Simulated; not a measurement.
TiTe:

```xyz
2
Lattice="0.0000 3.0501 3.0501 3.0501 0.0000 3.0501 3.0501 3.0501 0.0000" Properties=species:S:1:pos:R:3 pbc="T T T"
Ti    3.0501    3.0501    3.0501
Te    0.0000    0.0000    0.0000
```

The cell comes from a database or a generator and needn't be the stable form of this composition.

```yaml
Program: an electronic-structure code
Task: relaxation of cell and atoms
Functional: PBE
Dispersion: D4
Potentials_or_basis: built-in PAW
Cutoff: "420 eV (not typed: the program's choice for these potentials)"
k_mesh: 8 × 8 × 8
Occupations: fermi-dirac, width 0.05 eV
Spin: no spin polarisation
```

At the start: volume 28.37 Å³/atom.

Where does the relaxation end?

It ends after 6 steps and the volume is 21.83 Å³/atom (-23.1 %); space group Fm-3m (No. 225, to 0.05 Å).

Step by step:
```tsv
step	energy change (eV)	largest force (eV/Å)	volume (Å³)
1	0.0000	0.0000	56.75
2	-0.4934	0.0000	48.85
3	-0.6049	0.0000	41.72
4	-0.6284	0.0000	44.06
5	-0.6295	0.0000	43.66
6	-0.6277	0.0000	43.66
```

Final structure:
```xyz
2
Lattice="0.0000 2.7948 2.7948 2.7948 0.0000 2.7948 2.7948 2.7948 0.0000" Properties=species:S:1:pos:R:3 pbc="T T T"
Ti    2.7948    2.7948    2.7948
Te    0.0000    0.0000    0.0000
```

Caveat: the volume moved by over 15 %; the plane-wave basis is chosen anew once the cell has moved, so the energies of steps on either side of that aren't comparable; pairwise dispersion overbinds metals, which lowers pressure and volume.

The PBE+D4 cell relaxation behind this (2 atoms in its input) took 6 s (wall time) on 2 threads of Arm Neoverse V2, with a peak memory of 0.35 GiB. Launch command: `dft run input.yaml --threads 2 --pin off --max-ram 5632MiB --backend cpu --events-out ev --progress --plain --runs-dir out`. The host was shared, and the program was a development build.
